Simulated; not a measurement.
Two states of MnSnF$_{6}$

```
Sn Mn F
1.0
     2.72591    4.70790   -0.00992
    -2.72444    4.70706   -0.04372
     0.02894   -3.16529    4.74155
Sn Mn F
1 1 6
Direct
  0.99935 0.00082 0.99318
  0.48811 0.49532 0.50227
  0.42851 0.80226 0.24259
  0.00965 0.42630 0.25266
  0.80746 0.01935 0.23966
  0.57256 0.19021 0.75697
  0.00251 0.57371 0.76540
  0.17494 0.98601 0.72824
```

The numbers come from plane-wave PAW DFT: r2SCAN, with U_eff = 1.68 eV on Mn d (all-electron-ortho-atomic projectors), 500 eV, 4×4×4 Γ-centred k points, cold occupations (width 0.0118 eV). Nothing was relaxed.

State A: Mn2 up (collinear spin). State B: no moments (no spin polarisation).

Task: Compare the two self-consistent states.

Result: State A is lower by 750.0 meV an atom at zero smearing.

```
state  free energy (meV/atom)  largest moment in a small sphere (μB)  net moment (μB/cell)  gap on mesh (eV)  pressure (GPa)  largest force (eV/Å)
    A                     0.0                                   4.57                  5.00              3.60           -14.0                  1.99
    B                   749.9                                   0.00                  0.00             metal           -16.3                  2.08
```

Origin: a strained cell with displaced atoms, so it need not be a known compound. Caveats: no spin-orbit coupling, which can shift this gap by tenths of an eV; atoms or cell far from equilibrium; odd electron count without spin polarisation, so a magnetic state may lie lower; the Fermi level lies in a narrow band between gaps, which spin or distortion may split; the k mesh is coarse if the cell is a metal.

Cost: of two timed runs behind this (inputs of 8 atoms), the shorter took 2.6 min of wall time and the longer 3.6 min, on one thread (processor not recorded). The program was a development build.
